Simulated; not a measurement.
**Energy ranking of CdIn₂O₂ structures**

Level of theory: DFT PBE, scalar-relativistic, plane waves, PAW. All cells share a 420 eV cutoff and Γ-centred k meshes spaced at most about 0.3 Å⁻¹ (about 0.25 or finer for metals, 2π included). No spin polarisation.

Formation energies are uncorrected and refer to the elements' standard structures at the same level (O₂ as a molecule).

Temperature and zero-point effects are left out. Only the structures computed here compete, so a lower one can exist. Weakly bound directions are ill-defined at this level, which has no dispersion term (P-6m2, P4/mmm), and this can change margins and order among such cells.

Invented guesses were relaxed alike, and ends that match in structure were merged. ΔE counts from the first row. Coordination counts O atoms around Cd and In (those within 1.25 times the shortest such distance or 1.15 times the sum of covalent radii; the shortest distance is added where it is long for a bond). The ends were matched against large subsets of the Crystallography Open Database and the Materials Project, so a missing match doesn't prove that a structure is unreported.

```tsv
#	reached from	type and space group	atoms	Å³/atom	coordination	ΔE (meV/atom)	gap on mesh (eV)	in databases
1	Er2SO2 type (P-3m1)	P-3m1 (No. 164)	5	18.0	Cd 6 from 3.7 Å, In 4	0	0.00	no match
2	Sr2ZnP2 type (P-6m2)	P-6m2 (No. 187)	5	21.4	Cd 3, In 3 from 2.6 Å	248	0.00	no match
3	random cell	I4/mmm (No. 139)	5	19.4	Cd 4, In 2	394	0.00	no match
4	random cell	P4/mmm (No. 123)	5	21.7	Cd 4, In 1	424	0.00	no match
5	random cell	P6/mmm (No. 191)	5	24.9	Cd 12 from 4.0 Å, In 2	632	0.00	no match
```

The lowest: Space group P-3m1 (No. 164), trigonal, a = 3.642 Å, c = 7.841 Å. Around Cd lie 6 In at 3.22 Å, 6 Cd at 3.64 Å and 6 O at 3.70 Å; around In lie 3 O at 2.19 Å, 1 O at 2.36 Å and 3 Cd at 3.22 Å; O has 3 In at 2.19 Å, 1 In at 2.36 Å, 3 O at 2.73 Å, 6 O at 3.64 Å and 3 Cd at 3.70 Å. Its energy over the elements is −0.86 eV/atom. A negative formation energy is needed for stability but isn't enough: competing phases decide. An observed structure of this formula, if there is one, may be missing.

```cif
data_structure
_symmetry_space_group_name_H-M 'P-3m1'
_symmetry_Int_Tables_number 164
_cell_length_a 3.6423
_cell_length_b 3.6423
_cell_length_c 7.8413
_cell_angle_alpha 90.000
_cell_angle_beta 90.000
_cell_angle_gamma 120.000
_cell_volume 90.09
loop_
_atom_site_label
_atom_site_type_symbol
_atom_site_symmetry_multiplicity
_atom_site_Wyckoff_symbol
_atom_site_fract_x
_atom_site_fract_y
_atom_site_fract_z
_atom_site_occupancy
Cd1 Cd 1 a 0.00000 0.00000 0.00000 1
In1 In 2 d 0.66667 0.33333 0.68901 1
O1 O 2 d 0.66667 0.33333 0.38851 1
```

The second: Space group P-6m2 (No. 187), hexagonal, a = 3.591 Å, c = 9.568 Å. Around Cd lie 3 O at 2.07 Å; In is surrounded by 3 O at 2.58 Å; around O on its first site lie 6 In at 2.58 Å; O on its second site is surrounded by 3 Cd at 2.07 Å. Counting O atoms around Cd and In, the first has Cd 6 from 3.7 Å, In 4 and the second has Cd 3, In 3 from 2.6 Å. Cells relaxed within their symmetry can be saddle points.

```xyz
5
Lattice="3.5910 0.0000 0.0000 -1.7955 3.1099 0.0000 0.0000 0.0000 9.5684" Properties=species:S:1:pos:R:3 pbc="T T T"
Cd    1.7955    1.0366    0.0000
In    0.0000    0.0000    6.3199
In    0.0000    0.0000    3.2485
O     1.7955    1.0366    4.7842
O     0.0000    2.0732    0.0000
```

Some structure types and database cells were kept out of the candidates from the start, so a known form may be missing.
